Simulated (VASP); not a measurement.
# Bi₂Te₃: DFT settings for training a machine-learned force field, 7 variants

Bi₂Te₃, R-3m (no. 166), 20 atoms in the cell. PBE with D3(BJ), machine-learned force field (training under varied DFT settings); PAW potentials Bi, Te (PBE set).

| k mesh | DFT setting moved | Force error on the training data (meV/Å) | Energy error on the training data (meV/atom) | Change of the training forces when computed anew to a tighter threshold (meV/Å) | MD steps with a DFT calculation | MD steps |
|---|---|---|---|---|---|---|
| 2 × 2 × 2 | as recommended | 20.5 | 0.315 | 0.18 | 104 | 2000 |
| 1 × 1 × 1 | Gamma point alone | 71.1 | 1.539 | 0.44 | 221 | 2000 |
| 2 × 2 × 2 | wider smearing | 19.7 | 0.309 | 0.34 | 98 | 2000 |
| 2 × 2 × 2 | narrow smearing | 20.8 | 0.316 | 0.26 | 99 | 2000 |
| 2 × 2 × 2 | loose EDIFF | 20.7 | 0.286 | 1.51 | 98 | 2000 |
| 2 × 2 × 2 | no real-space projectors, PREC=Accurate | 21.0 | 0.339 | 0.06 | 103 | 2000 |
| 2 × 2 × 2 | low cutoff | 20.4 | 0.303 | 0.22 | 98 | 2000 |

Limits: Each row's error is against its own DFT data and its own structures: it shows how well they can be learned, not how right they are; row 2: the force error is 21 % of the forces' spread, so the field can't be used.

## Input of the first row

INCAR.step1:
```
  PREC = Normal
  ENCUT = 230
  EDIFF = 1E-6
  ISMEAR = 0
  SIGMA = 0.1
  ALGO = Normal
  LREAL = Auto
  LASPH = T
  NELM = 80
  NELMIN = 4
  LWAVE = F
  LCHARG = F
  GGA = PE
  IVDW = 12
  KPAR = 4
  NCORE = 2
  IBRION = 0
  NSW = 2000
  POTIM = 3
  TEBEG = 150
  TEEND = 300
  ISYM = 0
  MDALGO = 3
  LANGEVIN_GAMMA = 10 10
  ISIF = 2
  RANDOM_SEED = 281222 0 0
  ML_LMLFF = T
  ML_MODE = train
  NWRITE = 0
  ML_MCONF = 600
  ML_MB = 1200
```

INCAR.step2:
```
  ML_LMLFF = T
  ML_MODE = refit
  LWAVE = F
  LCHARG = F
```

INCAR.step3:
```
  PREC = Normal
  ENCUT = 230
  EDIFF = 1E-7
  ISMEAR = 0
  SIGMA = 0.1
  ALGO = Normal
  LREAL = Auto
  LASPH = T
  NELM = 80
  NELMIN = 4
  LWAVE = F
  LCHARG = F
  GGA = PE
  IVDW = 12
  KPAR = 4
  NCORE = 2
  IBRION = 11
  ISIF = 2
  NSW = 5
  ISYM = 0
```

KPOINTS.step1:
```
k-points
0
Gamma
  2 2 2
```

KPOINTS.step2:
```
k-points
0
Gamma
  1 1 1
```

POSCAR.fr:
```
  0.562381355793    0.620638336051    0.618975679080
  0.079998889365    0.118008624048    0.600755975415
  0.083534414658    0.601704509403    0.111921752479
  0.582730248924    0.109332649819    0.104736417475
  0.391568162025    0.409285210950    0.408506168016
  0.884956128018    0.895851591741    0.401659920159
  0.885200776760    0.401623245114    0.905679465199
  0.392198057430    0.913821393944    0.896657336378
  0.798126225597    0.778089602077    0.786299278827
  0.292926795056    0.301959095140    0.790095877539
  0.294423378321    0.778713468450    0.301273271181
  0.786325630340    0.284132507306    0.287232281328
  0.194621564551    0.219765186710    0.213710388546
  0.696705073789    0.712630383972    0.220735262481
  0.700206427831    0.219228405494    0.720664890160
  0.201344709287    0.731086026809    0.706122341545
  0.994776757303    0.998377525320    0.003198879276
  0.488658120122    0.521305598326    0.993641516024
  0.486409488368    0.007647186829    0.511392480206
  0.990334185181    0.513524267562    0.498148844497

  0.620172591908    0.590075557117    0.612126881699
  0.089847812097    0.077528788572    0.624387741827
  0.106674842726    0.589907936719    0.098150533195
  0.622731010606    0.061109997961    0.114950088588
  0.418565913833    0.388292189651    0.414737057755
  0.913489618097    0.874350212234    0.408088963914
  0.922354119952    0.366998916131    0.899625726606
  0.414670893838    0.861182561405    0.914367757905
  0.808439345744    0.776673347360    0.786833523062
  0.298314940060    0.254755500381    0.821428765818
  0.280778167084    0.792163259741    0.297878516574
  0.818005823601    0.257307256082    0.288076230453
  0.210233818100    0.209127609193    0.222331307994
  0.717811722513    0.685252140552    0.231849753405
  0.706878297258    0.209029690836    0.715454079299
  0.242067666198    0.684754784913    0.707738622354
  0.022266385480    0.963208028533    0.013485098569
  0.520151412325    0.466296796987    0.008778986080
  0.507655985559    0.999107579163    0.498446887279
  0.025910404740    0.468104609568    0.507406979925

  0.630242553175    0.580984007195    0.622238366869
  0.137931452091    0.083070155891    0.592447292947
  0.111144132991    0.600156066073    0.121127874007
  0.618001035018    0.082217929789    0.107613960521
  0.406914622142    0.370388458662    0.419221511128
  0.934536193168    0.878914535498    0.413680257177
  0.932789366647    0.378519666567    0.936826730471
  0.431448447559    0.881186154824    0.917347931671
  0.832292723613    0.764749149566    0.794045531039
  0.319916815118    0.275905968544    0.797163777823
  0.305745180349    0.769297052244    0.329539058238
  0.789647356317    0.269895099469    0.322942935028
  0.215090472125    0.205140146140    0.223790250710
  0.739565358743    0.673773846599    0.230578552252
  0.746363445783    0.197765540102    0.700053792563
  0.236418382155    0.694771911707    0.743374804856
  0.022332242391    0.991786294748    0.005031145643
  0.522174096970    0.492346188994    0.012602982849
  0.540744309608    0.983032512304    0.502976272735
  0.017768087651    0.480909828977    0.539333468807

  0.613207162405    0.614878441984    0.590676855790
  0.137476252209    0.048537796998    0.641872967960
  0.153303355099    0.544485376330    0.125996709181
  0.667152316469    0.071916977655    0.097303236880
  0.422822885046    0.372085684490    0.423039379431
  0.936930656534    0.851351631072    0.442090134513
  0.906075153297    0.372667777430    0.949460363151
  0.445657923258    0.873505166872    0.898321161043
  0.832534733374    0.762366994907    0.807636216073
  0.332118127257    0.248520334372    0.813017986222
  0.328741467820    0.751040194560    0.301027507454
  0.805404240165    0.237990647094    0.346817704198
  0.267895269200    0.156233054680    0.248221860002
  0.751170071687    0.690104074358    0.222388352975
  0.753284296935    0.200005073822    0.707717543500
  0.236264024186    0.680332103066    0.737177211627
  0.044178995375    0.938772656445    0.045695620466
  0.550351294573    0.475765204315    0.000018980282
  0.554813062373    0.986481197566    0.489144607549
  0.020940775097    0.468950558475    0.541125505198
```

POSCAR.step1:
```
Bi2Te3
1.0
   -4.386000000000     -2.532258280700     10.165666666700
    4.386000000000     -2.532258280700     10.165666666700
    0.000000000000      5.064516561300     10.165666666700
Bi Te
8 12
Direct
    0.610226491041      0.599256156906      0.589051467148
    0.092853716650      0.098605361494      0.609188433149
    0.108352297174      0.600792142311      0.095274822696
    0.585314538484      0.107678191603      0.099727892940
    0.400635087646      0.387526124508      0.413036244622
    0.909889689017      0.886194273936      0.397050421570
    0.904828075262      0.396219483004      0.894742309364
    0.395304399873      0.902874556786      0.898342090446
    0.781188469279      0.786792269916      0.793821775581
    0.295788367985      0.292276327952      0.782413303851
    0.299163309732      0.781524202389      0.290588877905
    0.795940494219      0.291777187092      0.281443916240
    0.222758654216      0.207829394275      0.199238686330
    0.713876161089      0.698700375345      0.220152921481
    0.719922783312      0.192592869599      0.709481773296
    0.205189535805      0.705641754959      0.705932559390
    0.004499369667      0.001306175087     -0.000127606080
    0.503004345106      0.486842282069      0.003666993924
    0.508435320853      0.003903297697      0.496212112079
   -0.012226655225      0.495546437795      0.520468949051
```

POSCAR.step2:
```
Bi2Te3
1.0
   -4.3860000000     -2.5322582807     10.1656666667
    4.3860000000     -2.5322582807     10.1656666667
    0.0000000000      5.0645165613     10.1656666667
Bi Te
8 12
Direct
    0.6000000000      0.6000000000      0.6000000000
    0.1000000000      0.1000000000      0.6000000000
    0.1000000000      0.6000000000      0.1000000000
    0.6000000000      0.1000000000      0.1000000000
    0.4000000000      0.4000000000      0.4000000000
    0.9000000000      0.9000000000      0.4000000000
    0.9000000000      0.4000000000      0.9000000000
    0.4000000000      0.9000000000      0.9000000000
    0.7905000000      0.7905000000      0.7905000000
    0.2905000000      0.2905000000      0.7905000000
    0.2905000000      0.7905000000      0.2905000000
    0.7905000000      0.2905000000      0.2905000000
    0.2095000000      0.2095000000      0.2095000000
    0.7095000000      0.7095000000      0.2095000000
    0.7095000000      0.2095000000      0.7095000000
    0.2095000000      0.7095000000      0.7095000000
    0.0000000000      0.0000000000      0.0000000000
    0.5000000000      0.5000000000      0.0000000000
    0.5000000000      0.0000000000      0.5000000000
    0.0000000000      0.5000000000      0.5000000000
```

POSCAR.step3:
```
Bi2Te3
1.0
   -4.386000000000     -2.532258280700     10.165666666700
    4.386000000000     -2.532258280700     10.165666666700
    0.000000000000      5.064516561300     10.165666666700
Bi Te
8 12
Direct
    0.610417606487      0.598094917563      0.589778436113
    0.094087153105      0.098441924413      0.608896620923
    0.107606229225      0.599299724122      0.096373042204
    0.584111072519      0.107955041038      0.100810759132
    0.401318100692      0.388389972325      0.413262997301
    0.909314826574      0.886790416557      0.396740980634
    0.903052162208      0.396522421162      0.895624179006
    0.396592605045      0.901150109110      0.898497155576
    0.780230262915      0.788753990900      0.794478562992
    0.296252346216      0.291989917374      0.783359957441
    0.300986667377      0.781026745906      0.288824529951
    0.795068724255      0.291913824618      0.283344374004
    0.223060615090      0.208536494743      0.198672261897
    0.713565848275      0.698170396606      0.219650754832
    0.719267440189      0.193051637272      0.709275525594
    0.203889034749      0.708286441163      0.705740969098
    0.003622727327      0.001672923717      0.000380133536
    0.503326828743      0.485716078587      0.004817706888
    0.506456210472      0.005216238892      0.495926043539
    0.989798063182      0.496113508932      0.519290492712
```

Commands (each step's output is kept before the next begins):
```
cat potpaw_PBE.64/Bi/POTCAR potpaw_PBE.64/Te/POTCAR > POTCAR
# POSCAR: the crystal's sites, moved at random by about 0.06 A along each axis
cp INCAR.step1 INCAR
cp KPOINTS.step1 KPOINTS
cp POSCAR.step1 POSCAR
mpirun -np 8 vasp_std > vasp.out
cp ML_ABN ../ML_AB.mesh
cp ML_ABN ML_AB
cp INCAR.step2 INCAR
cp KPOINTS.step2 KPOINTS
cp POSCAR.step2 POSCAR
mpirun -np 8 vasp_gam > vasp.out
# POSCAR.fr: 4 further structures after the one in POSCAR, taken evenly from ML_AB
cp INCAR.step3 INCAR
cp KPOINTS.step1 KPOINTS
cp POSCAR.step3 POSCAR
mpirun -np 8 vasp_std < POSCAR.fr > vasp.out
```

Changes of the last row against the first:
```
(steps 1 and 3)
- ENCUT = 230
+ ENCUT = 140
```

VASP 6.6.1 took 891 s on 8 cores (AMD EPYC 9R45 (Zen 5)), a shared host.
